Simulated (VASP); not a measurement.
# TiTe₂, STM pictures by Tersoff and Hamann: which settings are enough?

TiTe₂, slab, 6 atoms in the cell. PBE, Tersoff-Hamann STM maps; PAW potentials Te, Ti_sv (PBE set). VASP 6.6.1.

Wanted: mean density at the tip within 15 %; corrugation within 0.06 Å.

POSCAR:
```
TiTe2
1.0
    3.7770008876      0.0000000000      0.0000000000
   -1.8885004438      3.2709787188      0.0000000000
    0.0000000000      0.0000000000     24.9133488000
Te Ti
4 2
Direct
    0.3333333333      0.6666666666      0.3010434310
    0.6666666667      0.3333333334      0.4381325404
    0.3333333333      0.6666666666      0.5618674596
    0.6666666667      0.3333333334      0.6989565690
    0.0000000000      0.0000000000      0.3695879857
    0.0000000000      0.0000000000      0.6304120143
```

The series start from k mesh: 10 × 10 × 1; Cutoff ENCUT (eV): 500; SCF threshold EDIFF (eV): 1e-7; PREC: Accurate. Each series keeps the choices made before it, and each single choice may use up half of a tolerance. Times cover all steps of a run.

## k mesh

| k mesh | Mean density at the tip, largest deviation | Corrugation, largest deviation (Å) |
|---|---|---|
| 4 × 4 × 1 | 40 % | 0.163 |
| 7 × 7 × 1 | 55 % | 0.122 |
| 10 × 10 × 1 | 3.9 % | 0.057 |
| 14 × 14 × 1 | 3.4 % | 0.008 |
| 20 × 20 × 1 (reference) | 0 % | 0.000 |

Chosen: 14 × 14 × 1, the loosest value from which every tighter one stays within half of the tolerance.

## Cutoff ENCUT (eV)

| Cutoff ENCUT (eV) | Mean density at the tip, largest deviation | Corrugation, largest deviation (Å) |
|---|---|---|
| 300 | 0.3 % | 0.036 |
| 400 | 0.69 % | 0.035 |
| 500 | 1.2 % | 0.022 |
| 700 (reference) | 0 % | 0.000 |

Chosen: 500.

## SCF threshold EDIFF (eV)

| SCF threshold EDIFF (eV) | Mean density at the tip, largest deviation | Corrugation, largest deviation (Å) |
|---|---|---|
| 0.0001 | 0.62 % | 0.008 |
| 1e-5 | 0.62 % | 0.000 |
| 1e-7 (reference) | 0 % | 0.000 |

Chosen: 0.0001.

## PREC

| PREC | Mean density at the tip, largest deviation | Corrugation, largest deviation (Å) | Time (s) |
|---|---|---|---|
| Accurate | 0 % | 0.000 | 212 |
| Normal | 0.16 % | 0.032 | 125 |

Chosen: Accurate; no other choice that stays within half of the tolerance saves 30 % of the time.

## All choices together

| Input | Mean density at the tip, largest deviation | Corrugation, largest deviation (Å) |
|---|---|---|
| program defaults, k points 0.5 per Å apart (naive) | 40 % | 2.062 |
| chosen settings | 5.1 % | 0.030 |
| reference settings throughout | 0 % | 0.000 |

The tolerance is met.

Values of the reference run: Mean density at the tip: 90.3, 72.27, 128.1, 95.82 1e-6 e/Å³; Corrugation: 0.425, 0.692, 0.497, 0.779 Å.

## The input

INCAR.step1:
```
  ALGO = Normal
  EDIFF = 1E-4
  ENCUT = 500
  GGA = PE
  ISMEAR = 0
  KPAR = 4
  LASPH = T
  LCHARG = F
  LMAXMIX = 4
  LREAL = F
  LWAVE = T
  NBANDS = 39
  NELM = 120
  PREC = Accurate
  SIGMA = 0.02
```

INCAR.step2, as INCAR.step1 but for:
```
- KPAR = 4
- LWAVE = T
+ EINT = -0.5 0
+ ISTART = 1
+ LPARD = T
+ LWAVE = F
+ NBMOD = -3
```

INCAR.step3, as INCAR.step2 but for:
```
- EINT = -0.5 0
+ EINT = 0 0.5
```

INCAR.step4 to INCAR.step5 change the same tag again: EINT = -1 0, 0 1.

KPOINTS:
```
Automatic mesh
0
Gamma
  14 14 1
  0 0 0
```

Commands (each step's output is kept before the next begins):
```
cat potpaw_PBE.64/Te/POTCAR potpaw_PBE.64/Ti_sv/POTCAR > POTCAR
cp INCAR.step1 INCAR
mpirun -np 4 vasp_std > vasp.out
cp INCAR.step2 INCAR
mpirun -np 1 vasp_std > vasp.out
mv PARCHG PARCHG.sample_bias_-0.5_V
cp INCAR.step3 INCAR
mpirun -np 1 vasp_std > vasp.out
mv PARCHG PARCHG.sample_bias_+0.5_V
cp INCAR.step4 INCAR
mpirun -np 1 vasp_std > vasp.out
mv PARCHG PARCHG.sample_bias_-1_V
cp INCAR.step5 INCAR
mpirun -np 1 vasp_std > vasp.out
mv PARCHG PARCHG.sample_bias_+1_V
```

Limits: the tip is a point and the surface isn't relaxed; spin-orbit coupling is left out, which changes bands, gaps and masses where heavy elements take part.

The chosen input took VASP 6.6.1 212 s on 4 cores (Intel Xeon Platinum 8259CL @ 2.50GHz (Skylake/Cascade Lake)), a shared host.
